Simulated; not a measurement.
# YSi (CsCl type): equation of state, part 2 of 2

How stiff is YSi (CsCl type)? Energies and pressures are computed at volumes on both sides of the relaxed cell and fitted. This structure was made by substitution into a known type, so it needn't be the compound's stable form.

DFT PBE, scalar-relativistic, plane waves, PAW.

## 5. At 1.040 of the relaxed volume

Input file input.yaml:

```yaml
crystal:
  lattice:
    - [3.586946402, 0.0, 0.0]
    - [0.0, 3.586946402, 0.0]
    - [0.0, 0.0, 3.586946402]
  atoms:
    - { symbol: "Y", position: [0.0, 0.0, 0.0] }
    - { symbol: Si, position: [0.5, 0.5, 0.5] }
basis:
  ecutwfc: 420
  ecutrho_ratio: 4
kpoints:
  mp_grid: { grid: [10, 10, 10] }
hamiltonian:
  xc: pbe
scf:
  occupations: { method: gaussian, width: 0.05 }
output:
  forces: true
  stress: true
  eigenvalues: true
  write_density: true
  write_potential: true
  elf: true
  volumetric_format: npy
```

On the command line:

```bash
> dft run input.yaml --threads 2 --pin off --max-ram 2662MiB --backend cpu --events-out ev --progress --plain --runs-dir out
```

The log of the run, cut to the lines that bear on the results:

```text
Warning: RAYON_NUM_THREADS=2 ignored (pool sized by the plan → 2); use --threads N
[...]
Pseudopotentials: kind: paw
Pseudopotential: Y, paw, valence charge 11, recommended cutoff 420 eV (normal), Y.paw
Pseudopotential: Si, paw, valence charge 4, recommended cutoff 420 eV (normal), Si.paw
Functional definition: PBE
[...]
Crystal: 2 atoms, lattice volume = 46.150 Å³
Basis set: ecut = 420 eV, 895 PW (Γ), exchange–correlation on 48×48×48 points (8 copies of the dense FFT grid, shifted against one another)
Bands: 12, of which v1, the nominal top of the filled ones, is band 8 counted from 1 (7 counted from 0)
Symmetry: 48 space group operations
Space group: Pm-3m (ITA 221), of the structure as read, at distance tolerance 3.6e-5 Å
k-points: 56 of 1000
[...]
SCF iter   1: F=—  HF=-4485.321216 eV  |F-HF|=—  |Δ(HF+E_count)|=         —  Δρ=2.94e-3  dr2=8.96e-3  ethr=1.77e-3  ⟨swp⟩=5.1  Hψ=3860  notcnv=0
[...]
SCF iter   6: F=-4485.319121 eV  HF=-4485.319121 eV  |F-HF|=1.47e-9  |Δ(HF+E_count)|=   1.28e-8  Δρ=2.08e-6  dr2=2.37e-9  ethr=5.01e-10  ⟨swp⟩=6.6  Hψ=3652  notcnv=0
[...]
SCF converged after 6 iterations
Free energy (F): -4485.319121 eV
[...]
E sigma→0 (E₀):  -4485.317256 eV
Entropy (-TS):   -0.003729 eV (-1.864 meV/atom)
Fermi energy:    9.986100 eV
[...]
--- Forces (eV/Å), atoms counted from 1 ---
  atom   1  Y     -0.00000000    -0.00000000    -0.00000000
  atom   2  Si     0.00000000    -0.00000000    -0.00000000
[...]
--- Stress (GPa, compression-positive) ---
       -2.678080       0.000000       0.000000
       -0.000000      -2.678080       0.000000
        0.000000       0.000000      -2.678080
  P = ⅓ Tr σ = -2.6781 GPa (-26.781 kbar)
--- Band table (eV; the first three rows and the last of 56) ---
  k-point 0: bands = ["-32.8622", "-12.7329", "-12.7329", "-12.7329", "0.6467", "9.1676", "9.1676", "11.3510", "11.3510", "11.3510", "13.6430", "13.6430"]
[...]
```

Wall time 1.2 s (2 threads of Arm Neoverse V2, shared host); peak memory 0.31 GiB.

Result: volume 23.075 Å³/atom, pressure -2.68 GPa, metallic.

Density in a lattice plane of the grid's cell (edges 3.59 and 3.59 Å, at 0.000 of the third edge), which holds Y.

Ten even steps from '0' (0.09 e/Å³) to '9' (3.61 e/Å³):
```
999864200000000000246899
999753100000000000135799
876532100000000000123567
544311000000000000011344
221100000000000000000112
000000000000000000000000
000000000000000000000000
000000000000000000000000
000000000000000000000000
000000000000000000000000
000000000000000000000000
000000000000000000000000
000000000000000000000000
000000000000000000000000
221100000000000000000112
544311000000000000011344
876532100000000000123567
999753100000000000135799
999864200000000000246899
899974210000000001247999
```
Columns run along the first of these edges and rows up along the second, over one cell in 24 and 20 even steps from the bottom left corner. Atoms in the plane (fractional): Y at (0.00, 0.00).

ELF in the same plane.

Ten even steps from '0' (0.08) to '9' (0.85):
```
568999730000000003799986
889998520000100002589998
999996410001110001469999
999864100011211000146899
776531000112221100013567
332100001223332210000123
000000012233333221000000
000001122333333322110000
000011233334443333211000
001112233344444333221110
000011233334443333211000
000001122333333322110000
000000012233333221000000
332100001223332210000123
776531000112221100013567
999864100011211000146899
999996410001110001469999
889998520000100002589998
568999730000000003799986
357999740000000004799975
```
Columns run along the first of these edges and rows up along the second, over one cell in 24 and 20 even steps from the bottom left corner. Atoms in the plane (fractional): Y at (0.00, 0.00).

Both are smooth fields of the valence electrons: close to the nuclei they are not physical.

Maxima of ELF outside the ion cores: 0.79 in the shell around Si, 1.0 Å from Si.

ELF in the plane through atom 1 (Y) and two of its nearest Si neighbours, 7.2 Å on a side, that atom in the middle and its first bond to the right.

Ten even steps from ' ' (0.09) to '@' (0.85):
```
::  ..**@@@@@@%%::  ..++%%@@%%####%%@@%%++..  --%%
::  ++@@@@##%%@@##  ..**%%%%++==--++%%%%**....##@@
::  **@@%%++##@@##....**%%##========%%%%**....%%@@
::  --%%@@@@@@@@==  ..**%%%%##++++##%%%%++..  ++@@
::    ::++**++--    ::==##%%%%%%%%%%%%**==::    --
====::..            ....::--++####**++======--::..
##%%%%##++==::..              ..::--==++**##%%%%##
%%%%%%%%%%##++::    ++%%%%##==    ::++##%%%%%%%%@@
**====++%%%%**::  ++@@@@%%@@@@++  ..**%%%%**====**
++==++==##@@##....##@@##--##@@##....##@@##==++==++
**====**%%%%**..  ++@@@@%%@@@@++  ::**%%%%++====**
@@%%%%%%%%##++::    ==##%%%%++    ::++##%%%%%%%%%%
##%%%%##**++==--::..              ..::==++##%%%%##
..::--======++**####++--::....            ..::====
--    ::==**%%%%%%%%%%%%##==::    --++**++::    ::
@@++  ..++%%%%##++++##%%%%**..  ==@@@@@@@@%%--  ::
@@%%....**%%%%========##%%**....##@@##++%%@@**  ::
@@##....**%%%%++--==++%%%%**..  ##@@%%##@@@@++  ::
%%--  ..++%%@@%%####%%@@%%++..  ::%%@@@@@@**..  ::
```
Atoms in the plane (Å from the middle): Si (3.1, 0.0), Si (1.0, 2.9), Y (2.1, -2.9), Si (-1.0, -2.9), Y (0.0, 0.0), Si (-3.1, 0.0), Y (-2.1, 2.9).

## 6. At 1.070 of the relaxed volume

Input file input.yaml:

```yaml
crystal:
  lattice:
    - [3.6211098525, 0.0, 0.0]
    - [0.0, 3.6211098525, 0.0]
    - [0.0, 0.0, 3.6211098525]
  atoms:
    - { symbol: "Y", position: [0.0, 0.0, 0.0] }
    - { symbol: Si, position: [0.5, 0.5, 0.5] }
basis:
  ecutwfc: 420
  ecutrho_ratio: 4
kpoints:
  mp_grid: { grid: [10, 10, 10] }
hamiltonian:
  xc: pbe
scf:
  occupations: { method: gaussian, width: 0.05 }
output:
  forces: true
  stress: true
  eigenvalues: true
```

On the command line:

```bash
> dft run input.yaml --threads 2 --pin off --max-ram 2662MiB --backend cpu --events-out ev --progress --plain --runs-dir out
```

The log of the run, cut to the lines that bear on the results:

```text
Warning: RAYON_NUM_THREADS=2 ignored (pool sized by the plan → 2); use --threads N
[...]
[... 4 set-up lines as earlier in the session ...]
[...]
Crystal: 2 atoms, lattice volume = 47.482 Å³
Basis set: ecut = 420 eV, 925 PW (Γ), exchange–correlation on 50×50×50 points (8 copies of the dense FFT grid, shifted against one another)
Bands: 12, of which v1, the nominal top of the filled ones, is band 8 counted from 1 (7 counted from 0)
[... 2 set-up lines as earlier in the session ...]
k-points: 56 of 1000
[...]
SCF iter   1: F=—  HF=-4485.291734 eV  |F-HF|=—  |Δ(HF+E_count)|=         —  Δρ=2.83e-3  dr2=8.76e-3  ethr=1.77e-3  ⟨swp⟩=5.1  Hψ=3824  notcnv=0
[...]
SCF iter   6: F=-4485.289630 eV  HF=-4485.289630 eV  |F-HF|=2.11e-9  |Δ(HF+E_count)|=   7.53e-9  Δρ=2.08e-6  dr2=3.14e-9  ethr=2.90e-10  ⟨swp⟩=3.5  Hψ=2330  notcnv=0
[...]
SCF converged after 6 iterations
Free energy (F): -4485.289630 eV
[...]
E sigma→0 (E₀):  -4485.287874 eV
Entropy (-TS):   -0.003512 eV (-1.756 meV/atom)
Fermi energy:    9.640693 eV
[...]
--- Forces (eV/Å), atoms counted from 1 ---
  atom   1  Y      0.00000000     0.00000000     0.00000000
  atom   2  Si    -0.00000000     0.00000000     0.00000000
[...]
--- Stress (GPa, compression-positive) ---
       -4.381450       0.000000       0.000000
       -0.000000      -4.381450       0.000000
        0.000000       0.000000      -4.381450
  P = ⅓ Tr σ = -4.3815 GPa (-43.815 kbar)
--- Band table (eV; the first three rows and the last of 56) ---
  k-point 0: bands = ["-33.2934", "-13.1646", "-13.1646", "-13.1646", "0.4250", "8.8874", "8.8874", "10.9552", "10.9552", "10.9552", "13.2053", "13.2053"]
[...]
```

Run time: 1.1 s. Hardware: 2 threads of Arm Neoverse V2, shared host; peak memory 0.31 GiB.

Read off: volume 23.741 Å³/atom, pressure -4.38 GPa, no gap.

## 7. At 1.100 of the relaxed volume

input.yaml: that of step 6 with these lines changed.

```diff
@@ -2,5 +2,5 @@
   lattice:
-    - [3.6211098525, 0.0, 0.0]
-    - [0.0, 3.6211098525, 0.0]
-    - [0.0, 0.0, 3.6211098525]
+    - [3.6546405551, 0.0, 0.0]
+    - [0.0, 3.6546405551, 0.0]
+    - [0.0, 0.0, 3.6546405551]
   atoms:
```

On the command line:

```bash
> dft run input.yaml --threads 2 --pin off --max-ram 2662MiB --backend cpu --events-out ev --progress --plain --runs-dir out
```

The log of the run, cut to the lines that bear on the results:

```text
Warning: RAYON_NUM_THREADS=2 ignored (pool sized by the plan → 2); use --threads N
[...]
[... 4 set-up lines as earlier in the session ...]
[...]
Crystal: 2 atoms, lattice volume = 48.813 Å³
Basis set: ecut = 420 eV, 949 PW (Γ), exchange–correlation on 50×50×50 points (8 copies of the dense FFT grid, shifted against one another)
Bands: 12, of which v1, the nominal top of the filled ones, is band 8 counted from 1 (7 counted from 0)
[... 1 set-up line as earlier in the session ...]
Space group: Pm-3m (ITA 221), of the structure as read, at distance tolerance 3.7e-5 Å
k-points: 56 of 1000
[...]
SCF iter   1: F=—  HF=-4485.248966 eV  |F-HF|=—  |Δ(HF+E_count)|=         —  Δρ=2.73e-3  dr2=8.73e-3  ethr=1.77e-3  ⟨swp⟩=5.1  Hψ=3819  notcnv=0
[...]
SCF iter   6: F=-4485.246959 eV  HF=-4485.246959 eV  |F-HF|=1.63e-9  |Δ(HF+E_count)|=   8.37e-9  Δρ=1.89e-6  dr2=2.52e-9  ethr=3.16e-10  ⟨swp⟩=3.7  Hψ=2379  notcnv=0
[...]
SCF converged after 6 iterations
Free energy (F): -4485.246959 eV
[...]
E sigma→0 (E₀):  -4485.245217 eV
Entropy (-TS):   -0.003484 eV (-1.742 meV/atom)
Fermi energy:    9.313209 eV
[...]
--- Forces (eV/Å), atoms counted from 1 ---
  atom   1  Y     -0.00000000     0.00000000     0.00000000
  atom   2  Si    -0.00000000     0.00000000     0.00000000
[...]
--- Stress (GPa, compression-positive) ---
       -5.851579       0.000000       0.000000
        0.000000      -5.851579       0.000000
        0.000000       0.000000      -5.851579
  P = ⅓ Tr σ = -5.8516 GPa (-58.516 kbar)
--- Band table (eV; the first three rows and the last of 56) ---
  k-point 0: bands = ["-33.7059", "-13.5770", "-13.5770", "-13.5770", "0.2160", "8.6195", "8.6195", "10.5808", "10.5808", "10.5808", "12.7879", "12.7879"]
[...]
```

It took 1.1 s on 2 threads of Arm Neoverse V2, shared host; peak memory 0.32 GiB.

In short: volume 24.406 Å³/atom, pressure -5.85 GPa, no gap.

## 8. At 0.945 of the relaxed volume

input.yaml: that of step 7 with these lines changed.

```diff
@@ -2,5 +2,5 @@
   lattice:
-    - [3.6546405551, 0.0, 0.0]
-    - [0.0, 3.6546405551, 0.0]
-    - [0.0, 0.0, 3.6546405551]
+    - [3.4742231542, 0.0, 0.0]
+    - [0.0, 3.4742231542, 0.0]
+    - [0.0, 0.0, 3.4742231542]
   atoms:
```

On the command line:

```bash
> dft run input.yaml --threads 2 --pin off --max-ram 2662MiB --backend cpu --events-out ev --progress --plain --runs-dir out
```

The log of the run, cut to the lines that bear on the results:

```text
Warning: RAYON_NUM_THREADS=2 ignored (pool sized by the plan → 2); use --threads N
[...]
[... 4 set-up lines as earlier in the session ...]
[...]
Crystal: 2 atoms, lattice volume = 41.935 Å³
Basis set: ecut = 420 eV, 799 PW (Γ), exchange–correlation on 48×48×48 points (8 copies of the dense FFT grid, shifted against one another)
Bands: 12, of which v1, the nominal top of the filled ones, is band 8 counted from 1 (7 counted from 0)
[... 2 set-up lines as earlier in the session ...]
k-points: 56 of 1000
[...]
SCF iter   1: F=—  HF=-4485.302760 eV  |F-HF|=—  |Δ(HF+E_count)|=         —  Δρ=3.05e-3  dr2=7.00e-3  ethr=1.77e-3  ⟨swp⟩=5.0  Hψ=3952  notcnv=0
[...]
SCF iter   6: F=-4485.301342 eV  HF=-4485.301342 eV  |F-HF|=1.27e-8  |Δ(HF+E_count)|=   2.66e-8  Δρ=4.55e-6  dr2=1.61e-8  ethr=6.67e-10  ⟨swp⟩=5.7  Hψ=2859  notcnv=0
[...]
SCF converged after 6 iterations
Free energy (F): -4485.301342 eV
[...]
E sigma→0 (E₀):  -4485.298995 eV
Entropy (-TS):   -0.004693 eV (-2.347 meV/atom)
Fermi energy:    11.221108 eV
[...]
--- Forces (eV/Å), atoms counted from 1 ---
  atom   1  Y      0.00000000     0.00000000    -0.00000000
  atom   2  Si    -0.00000000     0.00000000    -0.00000000
[...]
--- Stress (GPa, compression-positive) ---
        4.531632      -0.000000       0.000000
        0.000000       4.531632       0.000000
        0.000000      -0.000000       4.531632
  P = ⅓ Tr σ = 4.5316 GPa (45.316 kbar)
--- Band table (eV; the first three rows and the last of 56) ---
  k-point 0: bands = ["-31.3412", "-11.2060", "-11.2060", "-11.2060", "1.4423", "10.1535", "10.1535", "12.7614", "12.7614", "12.7614", "15.1919", "15.1919"]
[...]
```

It took 0.83 s on 2 threads of Arm Neoverse V2, shared host; peak memory 0.3 GiB.

This gives: volume 20.967 Å³/atom, pressure 4.53 GPa, no gap.

## 9. The fit

Energies have the smearing extrapolated to zero and count from the lowest point.

```tsv
volume (Å³/atom)	energy (meV/atom)	pressure (GPa)	gap (eV)
20.967	16.69	4.53	metal
21.300	8.69	3.18	metal
21.744	2.14	1.52	metal
22.188	0.00	0.00	metal
22.631	1.92	-1.40	metal
23.075	7.56	-2.68	metal
23.741	22.25	-4.38	metal
24.406	43.58	-5.85	metal
```

volume (Å³/atom), energy (meV/atom) and a bar:
```
    20.97       16.7 ###########
    21.30        8.7 ######
    21.74        2.1 #
    22.19        0.0 
    22.63        1.9 #
    23.08        7.6 #####
    23.74       22.2 ###############
    24.41       43.6 ##############################
```

## 10. Results

The summary covers parts 1 to 2.

| quantity | value |
| --- | --- |
| V0 | 22.192 Å³/atom |
| B0 | 73 GPa |
| B0′ | 3.4 |
| scatter of the fit | 0.015 meV/atom |

What this shows: The fitted minimum lies at 22.19 Å³/atom, and the bulk modulus is 73 GPa. One per cent of compression takes about 0.73 GPa. These are values at 0 K without zero-point motion. A separate test found that a distortion of this cell lowers its energy, so it is no minimum.
